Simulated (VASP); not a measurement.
# PbTe, elastic tensor: which settings are enough?

PbTe, Fm-3m (no. 225), 2 atoms in the cell. PBEsol, elastic tensor by finite differences; PAW potentials Pb_d, Te (PBE set). VASP 6.6.1.

Wanted: bulk modulus within 1.5 %; shear modulus within 3 %; lowest eigenvalue of the elastic tensor within 5 %.

Geometry: relaxed with this functional.

POSCAR:
```
TePb
1.0
    0.0000000000      3.2219316455      3.2219316455
    3.2219316455      0.0000000000      3.2219316455
    3.2219316455      3.2219316455      0.0000000000
Pb Te
1 1
Direct
    0.0000000000      0.0000000000      0.0000000000
    0.5000000000      0.5000000000      0.5000000000
```

The series start from Plane-wave cutoff (eV): 360; k mesh: 6x6x6; Precision mode: Accurate; Projectors in real space: False. Each series keeps the choices made before it, and each single choice may use up half of a tolerance.

## Plane-wave cutoff (eV)

| Plane-wave cutoff (eV) | Bulk modulus (GPa) | Shear modulus (GPa) | Lowest eigenvalue of the elastic tensor (GPa) | Time (s) |
|---|---|---|---|---|
| 240 | 53.25 | 32.41 | 19.46 | 53 |
| 290 | 43.97 | 26.22 | 13.98 | 85 |
| 360 | 46.74 | 28.15 | 15.69 | 86 |
| 430 | 45.53 | 27.19 | 14.83 | 109 |
| 530 (reference) | 45.55 | 27.24 | 14.89 | 161 |

Chosen: 430, the loosest value from which every tighter one stays within half of the tolerance.

## k mesh

| k mesh | Bulk modulus (GPa) | Shear modulus (GPa) | Lowest eigenvalue of the elastic tensor (GPa) | Time (s) |
|---|---|---|---|---|
| 4x4x4 | 45.55 | 30.29 | 16.74 | 56 |
| 6x6x6 | 45.53 | 27.19 | 14.83 | 109 |
| 8x8x8 | 45.29 | 27.32 | 14.91 | 181 |
| 10x10x10 (reference) | 45.19 | 27.43 | 14.97 | 320 |

Chosen: 8x8x8.

## Precision mode

| Precision mode | Bulk modulus (GPa) | Shear modulus (GPa) | Lowest eigenvalue of the elastic tensor (GPa) | Time (s) |
|---|---|---|---|---|
| Accurate | 45.29 | 27.32 | 14.91 | 181 |
| Normal | 45.29 | 27.31 | 14.89 | 102 |
| Single | 45.22 | 27.2 | 14.76 | 166 |

Chosen: Normal, the fastest of those that stay within half of the tolerance.

## Projectors in real space

| Projectors in real space | Bulk modulus (GPa) | Shear modulus (GPa) | Lowest eigenvalue of the elastic tensor (GPa) | Time (s) |
|---|---|---|---|---|
| False | 45.29 | 27.31 | 14.89 | 102 |
| Auto | 44 | 28.3 | 15.92 | 135 |

Chosen: False; no other choice that stays within half of the tolerance saves 30 % of the time.

## All choices together

| Input | Bulk modulus (GPa) | Shear modulus (GPa) | Lowest eigenvalue of the elastic tensor (GPa) | Time (s) |
|---|---|---|---|---|
| program defaults, k mesh 4x4x4 (naive) | 55.22 | 35.74 | 21.41 | 11 |
| chosen settings | 45.29 | 27.31 | 14.89 | 102 |
| reference settings throughout | 45.21 | 27.48 | 15.03 | 512 |

The tolerance is met.

## The input

INCAR:
```
ALGO = Normal
EDIFF = 1E-7
ENCUT = 430
GGA = PS
IBRION = 6
ISIF = 3
ISMEAR = 0
KPAR = 2
LASPH = True
LCHARG = False
LREAL = False
LWAVE = False
NELM = 120
NFREE = 2
NSW = 1
POTIM = 0.015
PREC = Normal
SIGMA = 0.02
```

KPOINTS:
```
Automatic mesh
0
Gamma
  8 8 8
  0 0 0
```

Commands:
```
cat potpaw_PBE.64/Pb_d/POTCAR potpaw_PBE.64/Te/POTCAR > POTCAR
mpirun -np 2 vasp_std > vasp.out
```

Limits: the cell was relaxed beforehand at a higher cutoff and on a dense mesh; whether these settings would do for relaxing it wasn't tried.

The chosen input took VASP 6.6.1 102 s on 2 cores (AMD EPYC 9R45 (Zen 5)), a shared host.

## An input that fails: IBRION = 8, for which VASP prints no elastic tensor

It runs to its end, but its output holds no elastic tensor.

Changes against the starting input:
```
- IBRION = 6
+ IBRION = 8
```
